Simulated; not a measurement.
The base level is the program, DFT PBE, scalar-relativistic, plane waves, PAW. All cells share a 420 eV cutoff and Γ-centred k meshes spaced about 0.3 Å⁻¹ or finer (0.25 for metals, 2π included). No spin polarisation.

Structures of Ag2WS4, relaxed with PBE:

A. Space group P-42m (No. 111), tetragonal, a = 5.765 Å, c = 5.480 Å. Ag is surrounded by 4 S at 2.56 Å; around W lie 4 S at 2.22 Å; S has 1 W at 2.22 Å and 2 Ag at 2.56 Å.

B. Space group I-42m (No. 121), tetragonal, a = 5.934 Å, c = 10.593 Å. Ag has 4 S at 2.55 Å; W has 4 S at 2.22 Å; S is surrounded by 1 W at 2.22 Å and 2 Ag at 2.55 Å.

With PBE the energies per atom relative to A are: B −25 meV.

Question: What do the differences become with r2SCAN (500 eV) at these PBE geometries?

Answer: The order stays B < A.

```
cell  group  coarse PBE screen (meV/atom, to 10)  PBE, fine mesh (meV/atom)  r2SCAN at the PBE cell (meV/atom)  r2SCAN pressure (GPa)  gap PBE (eV)  gap r2SCAN (eV)
   A  P-42m                                    0                          0                                  0                   -1.6          0.22             0.42
   B  I-42m                                  -40                        -25                                -21                   -1.5          0.36             0.56
```

Energies count from A, gaps are read on the mesh, and pressure is positive in compression.

Spin–orbit coupling, which can matter for W, is left out. Kohn–Sham gaps at this level usually fall short of measured ones. Small gaps are read on the mesh alone, and bands can cross between its points. With atoms moved at random, A and B came back.

Wall time of the runs with 7 atoms in the input, where recorded: r2SCAN single point (2 runs), 65 s to 2.2 min each; PBE cell relaxation (2 runs), 2.5 to 6.3 min each. They ran on one thread of Intel Xeon Platinum 8259CL (Skylake/Cascade Lake). Launch command: `dft run input.yaml --threads 1 --pin off --max-ram 2560MiB --backend cpu --events-out ev --progress --plain --runs-dir out`. The times give a sense of scale, and aren't a controlled comparison. The hosts were shared with other jobs. The program was a development build.
